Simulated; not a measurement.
## What DFT gives for BiPbBrO$_{2}$

```yaml
crystal:
  lattice:
    - [-5.76486, 0.00000, 0.00000]
    - [0.00000, -5.71159, 0.00000]
    - [2.88243, 0.00000, 6.36471]
  atoms:
    - { symbol: Pb, position: [0.38500, 0.75000, 0.77000] }
    - { symbol: Pb, position: [0.61500, 0.25000, 0.23000] }
    - { symbol: Bi, position: [0.09000, 0.75000, 0.18000] }
    - { symbol: Bi, position: [0.91000, 0.25000, 0.82000] }
    - { symbol: Br, position: [0.75000, 0.75000, 0.50000] }
    - { symbol: Br, position: [0.25000, 0.25000, 0.50000] }
    - { symbol: O, position: [0.75000, 0.00000, 0.00000] }
    - { symbol: O, position: [0.25000, 0.50000, 0.00000] }
    - { symbol: O, position: [0.25000, 0.00000, 0.00000] }
    - { symbol: O, position: [0.75000, 0.50000, 0.00000] }
```

The numbers come from plane-wave PAW DFT: PBE, no spin polarisation, 420 eV, 5×5×5 Γ-centred k points, fermi-dirac occupations (width 0.1 eV). Nothing was relaxed.

(1) What is the band gap?

(2) Is it stable against the elements?

(3) Where is the largest force?

(4) What do density and ELF say about some of the short contacts?

Origin: a known structure type with other elements, at an estimated volume, so it need not be a known compound. Caveats: no spin-orbit coupling, which can shift this gap by tenths of an eV; atoms or cell far from equilibrium.

Results:

(1) The gap is 1.68 eV, indirect (the least direct gap found is 1.79 eV). A semilocal functional usually gives too small a gap.

(2) -1.15 eV an atom against the elements' usual phases (free molecules for gases, crystals otherwise, with no correction for O₂ or N₂), so it is bound against them; other compounds may still compete. Relaxing would lower it.

(3) The largest is on Bi3 (and as large on other atoms): 1.67 eV/Å, components (0.00, 0.00, -1.67). It makes 61° with the line to a nearest neighbour, O7 at 2.33 Å.

(4) Bi–O at 2.33 Å: least valence density 0.47 e/Å³ and ELF 0.26 there. Pb–O at 2.50 Å: least valence density 0.30 e/Å³ and ELF 0.17 there, a closed-shell (ionic or weak) contact. Br–Pb at 3.33 Å: least valence density 0.12 e/Å³ and ELF 0.13 there, a closed-shell (ionic or weak) contact. These are pseudo-fields; inside the PAW spheres they differ from the all-electron ones.

The run behind this (10 atoms in its input) took 1.7 min of wall time on one thread (processor not recorded). The program was a development build.
